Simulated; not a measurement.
V started on a Si site in rutile SiO2, 72 atoms, charge −1

These are results of an electronic-structure code, DFT, PBEsol, PAW, plane waves, not measurements.

Command:

```sh
dft run in.yaml --threads 7 --pin off --max-ram 13300MiB --runs-dir r --events-out ev --progress --plain
```

The input less its lattice and atoms:

```yaml
crystal:
  symmetry: { detect: false }
kpoints:
  mp_grid: { grid: [1, 1, 1], shift: [0.25, 0.25, 0.25] }
hamiltonian:
  xc: pbesol
total_charge: -1
scf:
  occupations: { method: fermi_dirac, width: 0.01 }
relax:
  f_tol: 0.03
  max_steps: 80
  escape_saddle: false
  adjacent_minimum: "off"
output:
  forces: true
  eigenvalues: true
  populations: true
  charged_corrections: { epsilon: 11 }
```

Start:

```xyz
72
Lattice="8.3887 0.0000 0.0000 0.0000 8.3887 0.0000 0.0000 0.0000 8.0356" Properties=species:S:1:pos:R:3 pbc="T T T"
Si    0.0186    0.0279    0.0197
Si    0.0268    0.0203    2.6734
Si    0.0343    0.0047    5.3619
Si    0.0316    4.2097    8.0193
Si    0.0013    4.1687    2.6609
Si    0.0145    4.2213    5.3568
Si    4.2046    8.3581    8.0209
Si    4.2194    0.0088    2.6868
Si    4.1430    8.3815    5.3284
Si    4.1817    4.2108    0.0185
Si    4.2092    4.1979    5.3179
Si    2.0712    2.0736    1.3798
Si    2.1040    2.0697    4.0423
Si    2.0906    2.0840    6.6921
Si    2.0757    6.2889    1.3077
Si    2.1180    6.3121    4.0177
Si    2.1111    6.2921    6.7169
Si    6.2924    2.0961    1.3353
Si    6.2664    2.0908    4.0220
Si    6.2595    2.0930    6.7236
Si    6.3041    6.3100    1.3219
Si    6.3273    6.2983    4.0165
Si    6.2553    6.3058    6.7141
V     4.1824    4.1645    2.7083
O     1.3013    1.2864    0.0048
O     1.2681    1.2545    2.6993
O     1.2792    1.2743    5.3646
O     1.2674    5.4529    0.0147
O     1.3220    5.4574    2.6626
O     1.2573    5.4563    5.3675
O     5.4581    1.2877    8.0252
O     5.4539    1.3012    2.6770
O     5.4581    1.2940    5.3419
O     5.5040    5.4716    8.0304
O     5.4706    5.4671    2.6728
O     5.4713    5.5153    5.3593
O     2.8769    2.9140    8.0166
O     2.9352    2.8851    2.6926
O     2.8826    2.9163    5.3748
O     2.8794    7.0967    8.0132
O     2.9188    7.1255    2.6909
O     2.9235    7.1237    5.3515
O     7.1460    2.9308    0.0147
O     7.1044    2.8891    2.6760
O     7.1120    2.9070    5.3632
O     7.0724    7.0559    0.0048
O     7.0948    7.1020    2.6715
O     7.1219    7.0985    5.3816
O     0.8145    3.3639    1.3310
O     0.8300    3.3801    4.0253
O     0.8389    3.3842    6.6545
O     0.7884    7.5563    1.3717
O     0.8233    7.6014    4.0209
O     0.7918    7.5870    6.7026
O     4.9940    3.4120    1.3452
O     4.9973    3.3735    4.0339
O     4.9946    3.4031    6.6964
O     4.9982    7.5725    1.3146
O     5.0078    7.5981    3.9974
O     4.9979    7.5772    6.6784
O     3.3799    0.8332    1.3605
O     3.3762    0.8337    4.0242
O     3.3553    0.7845    6.7051
O     3.3620    4.9884    1.3254
O     3.4096    5.0406    4.0576
O     3.3821    5.0085    6.7257
O     7.5741    0.8248    1.3618
O     7.5960    0.8205    4.0069
O     7.5770    0.8312    6.7019
O     7.6191    5.0174    1.3466
O     7.5922    5.0012    4.0127
O     7.5979    4.9919    6.6801
```

Steps:

```
 step  energy less the first (eV)  largest force component (eV/Å)
start                       0.000                           4.216
    1                      -1.839                           2.089
    2                      -2.745                           0.209
    3                      -2.753                           0.059
    4                      -2.753                           0.004
```

End:

```
Si V O
1.0
     8.38869    0.00000    0.00000
     0.00000    8.38869    0.00000
     0.00000    0.00000    8.03564
Si V O
23 1 48
Cartesian
  0.0000 0.0005 0.0004
  8.3886 0.0005 2.6804
  8.3886 0.0004 5.3604
  8.3886 4.1948 8.0332
  8.3886 4.1948 2.6804
  8.3885 4.1948 5.3632
  4.1942 0.0005 8.0332
  4.1942 0.0004 2.6804
  4.1942 0.0004 5.3632
  4.1944 4.1949 8.0352
  4.1942 4.1947 5.3612
  2.0800 2.0807 1.3388
  2.0799 2.0805 4.0221
  2.1007 2.1015 6.6983
  2.1054 6.2837 1.3267
  2.1053 6.2836 4.0340
  2.0972 6.2918 6.6982
  6.2832 2.1060 1.3268
  6.2831 2.1058 4.0340
  6.2914 2.0977 6.6982
  6.3086 6.3092 1.3387
  6.3085 6.3090 4.0220
  6.2877 6.2883 6.6981
  4.1943 4.1948 2.6804
  1.2770 1.2775 8.0332
  1.2538 1.2544 2.6803
  1.2770 1.2775 5.3632
  1.2504 5.4972 8.0205
  1.2900 5.4732 2.6802
  1.2503 5.4974 5.3758
  5.4967 1.2510 8.0205
  5.4727 1.2905 2.6802
  5.4968 1.2508 5.3759
  5.4926 5.4931 0.0015
  5.5424 5.5430 2.6803
  5.4925 5.4931 5.3590
  2.8961 2.8966 0.0018
  2.8461 2.8466 2.6805
  2.8959 2.8965 5.3593
  2.8917 7.1388 8.0205
  2.9158 7.0991 2.6805
  2.8919 7.1386 5.3759
  7.1382 2.8923 8.0206
  7.0985 2.9164 2.6805
  7.1381 2.8924 5.3759
  7.1116 7.1121 8.0332
  7.1347 7.1353 2.6804
  7.1116 7.1121 5.3632
  0.8072 3.3785 1.3387
  0.8072 3.3785 4.0221
  0.8238 3.3884 6.6983
  0.8155 7.5735 1.3364
  0.8155 7.5735 4.0243
  0.8085 7.5805 6.6982
  5.0554 3.3345 1.2091
  5.0545 3.3336 4.1517
  5.0076 3.3815 6.6982
  5.0106 7.5819 1.3386
  5.0106 7.5818 4.0221
  5.0006 7.5652 6.6982
  3.3779 0.8078 1.3387
  3.3779 0.8077 4.0221
  3.3879 0.8244 6.6982
  3.3340 5.0560 1.2090
  3.3331 5.0551 4.1516
  3.3809 5.0081 6.6982
  7.5730 0.8161 1.3364
  7.5730 0.8161 4.0243
  7.5800 0.8091 6.6982
  7.5813 5.0112 1.3386
  7.5813 5.0112 4.0221
  7.5647 5.0012 6.6981
```

The run converged.

Time: 35 s of wall time on 7 threads of a Neoverse-V2 processor, on a host shared with other runs; peak host memory 1.4 GiB.

Question: How much energy did the relaxation gain, and which atom moved most?

Answer: 2.75 eV in 4 steps, from a start with small random displacements; atom 55 (O) moved 0.17 Å, the median atom 0.03 Å (drift of the whole cell removed).

The run had no spin, and a state with a moment may lie lower. The one k point has no symmetry partners, which can distort the end along one axis.
